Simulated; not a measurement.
Free-standing sheet of LaSb:

```xyz
2
Lattice="5.2934 0.0000 0.0000 -2.6467 4.5842 0.0000 0.0000 0.0000 28.0000" Properties=species:S:1:pos:R:3 pbc="T T F"
La    0.0000    3.0562   14.0048
Sb    2.6467    1.5281   13.9952
```

Method: DFT PBE+D3(BJ), scalar-relativistic, plane waves, PAW. Cutoff 420 eV; k points 6×6×1 on the computed 2-atom cell (Γ-centred); Gaussian smearing, width 0.02 eV; no spin polarisation. No periodic images along c.

Without a field its gap is 1.41 eV.

**Question.** An external electric field is applied along +c with the atoms held. How do the gap, the energy and the largest force respond?

**Answer.** 
```csv
field (V/Å),gap,ΔE (meV/cell),largest force (eV/Å)
-0.20,1.40 eV,-9.6,0.092
+0.10,1.41 eV,-3.1,0.045
+0.20,1.40 eV,-11.4,0.091
+0.35,1.39 eV,-33.7,0.159
```

All gaps are read on the mesh alone.

Spin-orbit coupling is left out, which matters for the bands of heavy elements. Empty f levels come out too low without a Hubbard U and can form the conduction band's edge or flat bands above it. The sheet is a generated trial structure of the honeycomb type, which may not exist.

The energies follow ΔE = −p·F − ½·α·F² with |p| = 0.004 e·Å and α = 0.525 e·Å²/V a cell (7.6 Å³ as a polarisability volume), for clamped atoms.

Wall-clock times with 2 atoms in the input: PBE+D3(BJ) single point (4 runs), 9.4 to 10 s each; PBE+D3(BJ) cell relaxation, 34 s. They ran on 2 threads of Intel Xeon 6975P-C (Granite Rapids). The times give a sense of scale, and aren't a controlled comparison. The hosts were shared, so the times are rough. The program was a development build.
